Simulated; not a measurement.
## TiGaNi, a cell with a point defect

```
CELL_PARAMETERS angstrom
-0.07222 2.83303 2.81799
2.84570 -0.03639 2.78215
2.77250 2.72400 0.03681
ATOMIC_POSITIONS crystal
Ni 0.93622 0.99567 0.07170
Ti 0.21178 0.27081 0.28957
Ga 0.54784 0.42900 0.48782
```

Method: PBE, with U_eff = 2.82 eV on Ni d, U_eff = 4.77 eV on Ti d (all-electron-ortho-atomic projectors), non-collinear spin; PAW, plane waves to 420 eV, 5×6×6 (shifted by 0, 0, 0.5 steps) mesh, cold occupations (width 0.0103 eV), atoms fixed.

Magnetic state (reached from a saved solution, and it need not be the lowest): Ti2 along (-0.83, -0.43, 0.36).

- Stress: The pressure is 34.1 GPa (compression positive), so with the atoms held at these fractions the cell would first expand; the forces are large, so a full relaxation may end otherwise. The principal stresses 10.2, 30.0, 62.1 GPa differ, so its shape would change too.
- Forces: The largest is on Ga3: 3.40 eV/Å, components (3.37, -0.51, 0.03). It makes 123° with the line to a nearest neighbour, Ti2 at 2.22 Å.
- Charges: Bader charges in e: Ti +1.10, Ga -0.33, Ni -0.77. In the mean Ti gives up most and Ni takes most.
- Electronic structure: It is a metal, with about 1.4 states/eV a cell as the mean within 0.25 eV of the Fermi level, mostly Ga p (33 %), Ti d (33 %) and Ni d (21 %).

Origin: a cell with a point defect, so it need not be a known compound. Caveats: the k mesh is coarse if the cell is a metal; atoms or cell far from equilibrium.

The run behind this (3 atoms in its input) took 3.3 min of wall time on 2 threads (processor not recorded). The program was a development build.
